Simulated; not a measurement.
# ScS (rocksalt): exact exchange against the cheap answer, part 2 of 3

How far do hybrid functionals move ScS (rocksalt) from its cheap description, and at what price?

unnamed code; DFT at several levels, plane waves, PAW. Earlier steps stand in the parts before.

## 4. ωPBEh

Contents of input.yaml:

```yaml
crystal:
  lattice:
    - [0.0, 2.5830005352, 2.5830005352]
    - [2.5830005352, 0.0, 2.5830005352]
    - [2.5830005352, 2.5830005352, 0.0]
  atoms:
    - { symbol: Sc, position: [0.5, 0.5, 0.5] }
    - { symbol: S, position: [0.0, 0.0, 0.0] }
basis:
  ecutwfc: 420
  ecutrho_ratio: 4
kpoints:
  mp_grid: { grid: [6, 6, 6] }
hamiltonian:
  xc: wpbeh
scf:
  occupations: { method: gaussian, width: 0.05 }
  n_extra_bands: 13
output:
  forces: true
  stress: true
  eigenvalues: true
  populations: true
  dos: { projected: true, de: 0.02 }
  write_density: true
  write_potential: true
  elf: true
  volumetric_format: npy
```

Run with:

```bash
dft run input.yaml --threads 4 --pin off --max-ram 8192MiB --backend cpu --events-out ev --progress --plain --runs-dir out
```

What it wrote:

```text
Warning: output.stress: scf.convergence.dr2_threshold = 1e-7 eV (the SCF's general default) is looser than the 2e-10 eV advised for a printed stress (1e-10 eV for each atom of the cell: 2). What an SCF threshold leaves in a stress goes as its square root, and in the free energy as the threshold itself, and one threshold admits the most on a small cell: of the crystals measured, under no hybrid functional and no lock of the moments, on runs that ended without the residual-converged pass, on stresses that held no estimate of that error, the worst erred by over 100 MPa in a component at 1e-7 eV an atom and by under 5 at 1e-10. Set scf.convergence.dr2_threshold to 2e-10 eV or tighter. The threshold is an SCF's pass mark: one that does not reach it within its budget of iterations ends unconverged, or closes short of it on a stop that the run arms, and scf.convergence.dr2_threshold's page says what that costs each kind of run
Warning: output.stress: scf.exx.energy_threshold = 1e-6 eV is looser than the 2e-8 eV advised for a stress under a hybrid functional (1e-8 eV for each atom of the cell: 2). Every SCF of the exchange loop can meet its threshold on dr2 while the loop round them stops early: no threshold on dr2 bounds what that leaves in the stress. Set scf.exx.energy_threshold to 2e-8 eV or tighter. The threshold is the loop's pass mark: a loop that does not reach it within its budget of cycles ends unconverged, and scf.exx.energy_threshold's page has the law
Warning: RAYON_NUM_THREADS=4 ignored (pool sized by the plan → 4); use --threads N
scf.n_extra_bands = 13 over 9 filled bands (N_el = 17.0): the run solves 22 bands
Engine: dft, aarch64-unknown-linux-gnu
Pseudopotentials: kind: paw
Pseudopotential: Sc, paw, valence charge 11, recommended cutoff 420 eV (normal), Sc.paw
Pseudopotential: S, paw, valence charge 6, recommended cutoff 420 eV (normal), S.paw
Functional definition: wPBEh
  parameter a = 0.25
  parameter omega = 0.11/bohr
  exchange = wpbe_x - a*pbe_x_sr(omega) + a*exact_x_sr(omega)
  correlation = pbe_c
Crystal: 2 atoms, lattice volume = 34.467 Å³
Basis set: ecut = 420 eV, 645 PW (Γ), exchange–correlation on 50×50×50 points (8 copies of the dense FFT grid, shifted against one another)
Bands: 22, of which v1, the nominal top of the filled ones, is band 9 counted from 1 (8 counted from 0)
Symmetry: 48 space group operations
Space group: Fm-3m (ITA 225), of the structure as read, at distance tolerance 3.3e-5 Å
k-points: 16 of 216
Non-local potential: Sc, projectors of the file, l = 0: 3, l = 1: 2, l = 2: 3, l = 3: 1
Non-local potential: S, projectors of the file, l = 0: 2, l = 1: 2, l = 2: 2
PAW form: soft (Blöchl's): semilocal exchange-correlation on the pseudo side does not see the compensation charge
PAW frozen core: Sc, regenerated for the run's functional, and the local potential with it (the file was generated under x = pbe(κ = 0.804, μ = 0.2195149727645171), c = pbe(β = 0.06672455060314922))
PAW frozen core: S, regenerated for the run's functional, and the local potential with it (the file was generated under x = pbe(κ = 0.804, μ = 0.2195149727645171), c = pbe(β = 0.06672455060314922))
PAW one-centre angular grid: Sc, 590 points (default); XC on 64 Gauss nodes
PAW one-centre angular grid: S, 110 points (default); XC on 64 Gauss nodes
Initial density: superposition of atomic densities (neutral atoms: chi_scale 0, normalization atom), corrected by the library's trained network
Initial wavefunctions: pseudopotential atomic-orbital guess
Functional: x = wpbeh, c = pbe(β = 0.06672455060314922), warm-up for x = wpbeh + 0.25 (exact − pbe) at short range (hse, ω = 0.20786987370883472 Å⁻¹), c = pbe(β = 0.06672455060314922); HSE06 as its authors and Libxc compose it (pw.x's `hse`: `xc: hse06`)
SCF iter   1: F=—  HF=-3043.166987 eV  |F-HF|=—  |Δ(HF+E_count)|=         —  Δρ=1.76e-3  dr2=8.18e-4  ethr=1.77e-3  ⟨swp⟩=8.0  Hψ=1605  notcnv=0
preconditioner: auto → none  [insulator: Δε(μ)=0.257 eV  Ē_g=15.201 eV  σ=0.050 eV  W_gap=0.52  n_scr=8 (ndim 8)  ℏωp=19.0 eV  f_vac=0.000  D(μ)=1.75/eV (n_scr^D=14)]
SCF iter   2: F=—  HF=-3043.167242 eV  |F-HF|=—  |Δ(HF+E_count)|=   2.55e-4  Δρ=7.52e-4  dr2=1.32e-4  ethr=4.81e-6  ⟨swp⟩=3.8  Hψ=704  notcnv=0  defer=11
iter 3 solved again at ethr=3.23e-9 eV; its pass at ethr=7.74e-7 eV (dr2=5.50e-7 eV) is discarded
SCF iter   3: F=—  HF=-3043.167079 eV  |F-HF|=—  |Δ(HF+E_count)|=   1.63e-4  Δρ=7.30e-5  dr2=5.58e-7  ethr=3.23e-9  ⟨swp⟩=4.1  Hψ=1222  notcnv=0  defer=2
SCF iter   4: F=—  HF=-3043.167077 eV  |F-HF|=—  |Δ(HF+E_count)|=   1.76e-6  Δρ=5.15e-6  dr2=6.04e-9  ethr=3.23e-9  ⟨swp⟩=3.1  Hψ=578  notcnv=0  defer=1
SCF iter   5: F=-3043.167077 eV  HF=-3043.167077 eV  |F-HF|=1.57e-10  |Δ(HF+E_count)|=   4.84e-9  Δρ=7.34e-7  dr2=1.40e-10  ethr=3.56e-11  ⟨swp⟩=3.1  Hψ=557  notcnv=0  defer=1
SCF 1 converged in 5 iterations: F = -3043.167077 eV  dr2 = 1.40e-10
Initial density: handed on by an earlier stage of this run
Initial wavefunctions: those handed on with the density
Functional: x = wpbeh + 0.25 (exact − pbe) at short range (hse, ω = 0.20786987370883472 Å⁻¹), c = pbe(β = 0.06672455060314922); HSE06 as its authors and Libxc compose it (pw.x's `hse`: `xc: hse06`)
Exchange kernel: α = 0.2500, screened, ω = 0.2079 Å⁻¹, Wigner–Seitz truncation, v(0) = 1045.9174 eV·Å³, q-mesh 6×6×6, nearest image of the exchange supercell L = 21.92 Å, pair-density grid 15×15×15, without the augmentation charges, whose exchange is taken in its separable form by FFT convolution over the k-point mesh (sized by the pseudopotential files, 20×20×20 at the most), smooth part of the exact exchange by density-matrix convolution
Frozen-core exchange: fock
iter 1 solved again at ethr=5.96e-4 eV; its pass at ethr=1.00e-1 eV (dr2=1.01e-1 eV) is discarded
SCF iter   1: F=—  HF=-3044.036941 eV  |F-HF|=—  |Δ(HF+E_count)|=         —  Δρ=1.40e-2  dr2=1.05e-1  ethr=5.96e-4  ⟨swp⟩=3.7  Hψ=1563  notcnv=0
preconditioner: auto → none  [insulator: Δε(μ)=0.162 eV  Ē_g=17.135 eV  σ=0.050 eV  W_gap=0.75  n_scr=8 (ndim 8)  ℏωp=19.0 eV  f_vac=0.000  D(μ)=0.67/eV (n_scr^D=0)]
SCF iter   2: F=—  HF=-3044.006182 eV  |F-HF|=—  |Δ(HF+E_count)|=   3.08e-2  Δρ=4.60e-3  dr2=7.76e-3  ethr=5.96e-4  ⟨swp⟩=3.1  Hψ=902  notcnv=0
SCF iter   3: F=—  HF=-3044.003216 eV  |F-HF|=—  |Δ(HF+E_count)|=   2.97e-3  Δρ=1.51e-3  dr2=6.75e-4  ethr=4.43e-5  ⟨swp⟩=2.2  Hψ=685  notcnv=0  defer=1
SCF iter   4: F=—  HF=-3044.002963 eV  |F-HF|=—  |Δ(HF+E_count)|=   2.54e-4  Δρ=3.14e-4  dr2=2.11e-5  ethr=3.64e-6  ⟨swp⟩=2.2  Hψ=501  notcnv=0  defer=1
SCF iter   5: F=-3044.002965 eV  HF=-3044.002959 eV  |F-HF|=5.10e-6  |Δ(HF+E_count)|=   3.20e-6  Δρ=3.34e-5  dr2=2.04e-7  ethr=1.05e-7  ⟨swp⟩=3.2  Hψ=589  notcnv=0  defer=1
SCF 2 stopped early in 5 iterations: F = -3044.002965 eV  dr2 = 2.04e-7
hybrid outer 1: dexx = +6.467e-3 eV, tail = 1.33e-5 eV
Exchange kernel: α = 0.2500, screened, ω = 0.2079 Å⁻¹, Wigner–Seitz truncation, v(0) = 1045.9174 eV·Å³, q-mesh 6×6×6, nearest image of the exchange supercell L = 21.92 Å, pair-density grid 15×15×15, without the augmentation charges, whose exchange is taken in its separable form by FFT convolution over the k-point mesh (sized by the pseudopotential files, 20×20×20 at the most), smooth part of the exact exchange by density-matrix convolution
Frozen-core exchange: fock
SCF iter   1: F=—  HF=-3044.002810 eV  |F-HF|=—  |Δ(HF+E_count)|=         —  Δρ=3.52e-5  dr2=2.12e-7  ethr=3.91e-7  ⟨swp⟩=5.0  Hψ=1011  notcnv=0
preconditioner: auto → none  [insulator: Δε(μ)=0.118 eV  Ē_g=16.983 eV  σ=0.050 eV  W_gap=0.74  n_scr=8 (ndim 8)  ℏωp=19.0 eV  f_vac=0.000  D(μ)=0.72/eV (n_scr^D=0)]
SCF iter   2: F=—  HF=-3044.002811 eV  |F-HF|=—  |Δ(HF+E_count)|=   1.89e-7  Δρ=1.78e-5  dr2=4.90e-8  ethr=1.15e-9  ⟨swp⟩=3.5  Hψ=589  notcnv=0  defer=2
SCF iter   3: F=-3044.002811 eV  HF=-3044.002811 eV  |F-HF|=4.64e-9  |Δ(HF+E_count)|=   8.52e-9  Δρ=3.96e-6  dr2=6.24e-9  ethr=2.87e-10  ⟨swp⟩=3.0  Hψ=534  notcnv=0  defer=8
SCF 3 converged in 3 iterations: F = -3044.002811 eV  dr2 = 6.24e-9
  Residual-converged pass: ⟨swp⟩=3.0  Hψ=588  notcnv=0  max |occ|·‖R‖ = 2.4e-6 eV (tolerance 2.4e-6 eV)  dr2=6.73e-9  dr2_onsite=2.57e-10  max |Δocc| = 2.7e-11
hybrid outer 2: dexx = +1.890e-7 eV, tail = 1.70e-8 eV, Δε = 1.17e-3 eV (about 4.41e-5 eV left of the loop's levels)
hybrid SCF converged: 2 outer / 8 inner (+5 warm-up), last move |dexx| = 1.89e-7 eV, tail = 1.70e-8 eV
Stability not checked: this state was not tested for a lower state beside it, because the functional holds exact exchange (a hybrid, or Hartree-Fock), whose exchange loop this test does not read (fock_operator; see scf.lower_state_search)
Free energy (F): -3044.002811 eV
Frozen-core exchange: fock
Harris-Foulkes:  -3044.002811 eV  (|F-HF|=4.64e-9)
Internal energy: -3044.001906 eV  (E = F + TS)
E sigma→0 (E₀):  -3044.002359 eV
Entropy (-TS):   -0.000904 eV (-0.452 meV/atom)
Fermi energy:    12.965836 eV
--- Per-component energies (eV) ---
  E_band       = -157.213747
  E_kinetic    = 373.635814
  E_local      = -850.826021  (includes V_loc(G=0)·N_el)
  E_nonlocal   = 108.232194
  E_hartree    = 291.184273
  E_xc         = -164.585507
  E_vxc        = -176.623338  (∫ρ·V_xc dr)
  E_exx        = -45.321433  (= α·E_x^exact, valence–valence)
  E_paw        = -1552.429218  (= ΣΔE_a)
  E_vpaw       = -103.358992  (= ΣTr[D̂ρ^β])
  E_aug_tail   = 0.000013  (compensation charges beyond the density's cutoff)
  E_ewald      = -1203.688703
  E_core_change = -0.203319  (= ΣΔE_core)
  E_smearing   = -0.000904  (= −TS)
  E_closure    = 0.000002  (closes the sum)
  Σ components = -3044.002811   (vs F -3044.002811, Δ=0.00e0)
--- Forces (eV/Å), atoms counted from 1 ---
  atom   1  Sc     0.00000000    -0.00000000     0.00000000
  atom   2  S     -0.00000000    -0.00000000    -0.00000000
  max |Σ_I F_I| component: 4.56e-29 eV/Å
--- Stress (GPa, compression-positive) ---
        1.585579      -0.000000      -0.000000
       -0.000000       1.585579       0.000000
        0.000000       0.000000       1.585579
  P = ⅓ Tr σ = 1.5856 GPa (15.856 kbar)
--- Band table (eV; the first three rows and the last of 16) ---
  k-point 0: bands = ["-42.1721", "-19.1925", "-19.1925", "-19.1925", "-4.9823", "8.9697", "8.9697", "8.9697", "12.5363", "12.5363", "12.5363", "13.3122", "13.3122", "15.7186", "21.6870", "24.0218", "24.0218", "24.0218", "27.7436", "27.7436", "29.2086", "29.2086"]
  k-point 1: bands = ["-42.1672", "-19.2513", "-19.1969", "-19.1969", "-4.6464", "7.2931", "8.1811", "8.1811", "12.9429", "13.0604", "13.0604", "14.5026", "14.5026", "17.0532", "21.4478", "23.2650", "23.2650", "24.4507", "25.8864", "25.8864", "29.7550", "31.9098"]
  k-point 2: bands = ["-42.1572", "-19.3664", "-19.2058", "-19.2058", "-3.8667", "4.9453", "7.1625", "7.1625", "13.7140", "14.2225", "14.2225", "16.7187", "16.7187", "17.3017", "20.9458", "20.9458", "22.0486", "25.1291", "25.1291", "26.7987", "31.3811", "32.6613"]
  k-point 15: bands = ["-42.1454", "-19.3499", "-19.2934", "-19.2686", "-3.5282", "5.4264", "6.4170", "6.5662", "12.2454", "14.9605", "15.0147", "15.7241", "15.9083", "18.6830", "21.3190", "21.4341", "23.5724", "26.0493", "26.9076", "27.3140", "29.9371", "33.2807"]
--- Löwdin populations: 2 sites ---
  site symbol       q [e]
     0     Sc     10.4008
     1      S      6.4697
  spilling = 0.007614 (of n_electrons = 17.000000)
```

It took 10 s on 4 threads of Arm Neoverse V1, shared host; peak memory 1.1 GiB.

Read off: volume 17.233 Å³/atom, pressure 1.59 GPa, a metal on this mesh.

The density of states, summed over windows 1 eV wide (Fermi level at zero):

| from | to | total | Sc 3d | S 3p |
| --- | --- | --- | --- | --- |
| -7 | -6 | 2.18 | 0.40 | 1.70 |
| -6 | -5 | 1.78 | 0.32 | 1.43 |
| -5 | -4 | 0.22 | 0.03 | 0.19 |
| -4 | -3 | 0.00 | 0.00 | 0.00 |
| -3 | -2 | 0.03 | 0.03 | 0.00 |
| -2 | -1 | 0.27 | 0.22 | 0.02 |
| -1 | 0 | 0.67 | 0.56 | 0.05 |
| 0 | 1 | 1.28 | 1.05 | 0.08 |
| 1 | 2 | 2.32 | 2.02 | 0.10 |
| 2 | 3 | 3.21 | 2.70 | 0.21 |
| 3 | 4 | 2.04 | 1.20 | 0.21 |
| 4 | 5 | 0.55 | 0.14 | 0.06 |
| 5 | 6 | 1.46 | 0.34 | 0.18 |

Below -7 eV the file holds 1.8 more states, down to its end at -10 eV.

The projection uses the shells of the potentials' files: it has no valence p orbitals on Sc, so such weight is missing from the shares.

The maps below are laid out on this run's own conventional cell (a, b, c = 5.166, 5.166, 5.166 Å).

Density in a lattice plane of the grid's cell (edges 5.17 and 5.17 Å, at 0.000 of the third edge), which holds Sc and S.

Ten even steps from '0' (-0.05 e/Å³) to '9' (7.32 e/Å³):
```
011110001268986210001111
111100000135553100000111
111000000011111000000011
000000000000000000000000
000000000000000000000000
000000000000000000000000
111000000011111000000011
553100000111111100000135
986210001111011110001268
997310001110001110001379
986210001111011110001268
553100000111111100000135
111000000011111000000011
000000000000000000000000
000000000000000000000000
000000000000000000000000
111000000011111000000011
111100000135553100000111
011110001268986210001111
001110001379997310001110
```
Columns run along the first of these edges and rows up along the second, over one cell in 24 and 20 even steps from the bottom left corner. Atoms in the plane (fractional): Sc at (0.00, 0.50), Sc at (0.50, 0.00), S at (0.00, 0.00), S at (0.50, 0.50).

ELF in the same plane.

Ten even steps from '0' (0.02) to '9' (0.84):
```
127998313785358731389973
789997312588888521379998
999986310245654101368999
988764210001111001246788
333322122333333322122333
110001246788988764210011
654201368999999986310145
888521379998789997312588
358731389972137998313785
027841389950005998314872
358731389973127998313785
888521379998789997312588
654101368999999986310245
111001246788988764210001
333322122333333322122333
988764210011110001246788
999986310145654201368999
789997312588888521379998
137998313785358731389972
005998314872027841389950
```
Columns run along the first of these edges and rows up along the second, over one cell in 24 and 20 even steps from the bottom left corner. Atoms in the plane (fractional): Sc at (0.00, 0.50), Sc at (0.50, 0.00), S at (0.00, 0.00), S at (0.50, 0.50).

Both are smooth fields of the valence electrons: close to the nuclei they are not physical.

Outside the cores ELF peaks at 0.85 in the shell around S, 0.8 Å from S.

(Continued in part 3 of 3.)
